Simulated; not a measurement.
## Density of states of MgF₂

```xyz
3
Lattice="0.0000 2.4996 2.4996 2.4996 0.0000 2.4996 2.4996 2.4996 0.0000" Properties=species:S:1:pos:R:3 pbc="T T T"
Mg    0.0000    0.0000    0.0000
F     1.2498    1.2498    1.2498
F     3.7495    3.7495    3.7495
```

The structure comes from a relaxation in the same program, started in the fluorite type, and has space group Fm-3m. Whether it is a known phase or the ground state wasn't checked.

Method: DFT, PBE, all-electron LAPW, scalar-relativistic.

Settings: a Γ-centred 14×14×14 k mesh, Fermi–Dirac smearing of 0.05 eV, basis error target 1 meV/atom, no spin polarisation.

States per eV and cell, averaged over 0.4 eV, from -4.6 to 6.8 eV, with energies (bin centres) from the valence-band top; empty bins are left out. The partial columns, the largest 3 alone, are projections on Löwdin-orthogonalised atomic shells (those that the program's projection atoms carry: the occupied ones and, for some elements, an empty d or f shell; other empty shells have no column), summed over atoms of an element. Weights on diffuse s and p shells depend on that basis and aren't pure angular character.

| E (eV) | total | F 2p | Mg 3s | F 2s |
| --- | --- | --- | --- | --- |
| -4.5 | 0.05 | 0.04 | 0.01 | 0.00 |
| -4.1 | 0.82 | 0.73 | 0.09 | 0.00 |
| -3.7 | 1.54 | 1.40 | 0.11 | 0.01 |
| -3.3 | 3.10 | 2.95 | 0.10 | 0.01 |
| -2.9 | 3.73 | 3.58 | 0.08 | 0.02 |
| -2.5 | 3.28 | 3.17 | 0.06 | 0.02 |
| -2.1 | 2.51 | 2.44 | 0.03 | 0.01 |
| -1.7 | 2.61 | 2.53 | 0.03 | 0.02 |
| -1.3 | 2.69 | 2.63 | 0.02 | 0.01 |
| -0.9 | 3.22 | 3.18 | 0.01 | 0.01 |
| -0.5 | 4.92 | 4.89 | 0.00 | 0.00 |
| -0.1 | 1.53 | 1.53 | 0.00 | 0.00 |
| 6.3 | 0.02 | 0.00 | 0.01 | 0.00 |
| 6.7 | 0.06 | 0.00 | 0.04 | 0.01 |

Question: Which of the resolved shells contributes most in the top eV of the valence band?

Answer: F 2p, with 99 % of all states there; Mg 3s follows with 0 %.

The run behind this (3 atoms in its input) took 19 s of wall time on one thread (processor not recorded). The program was a development build.
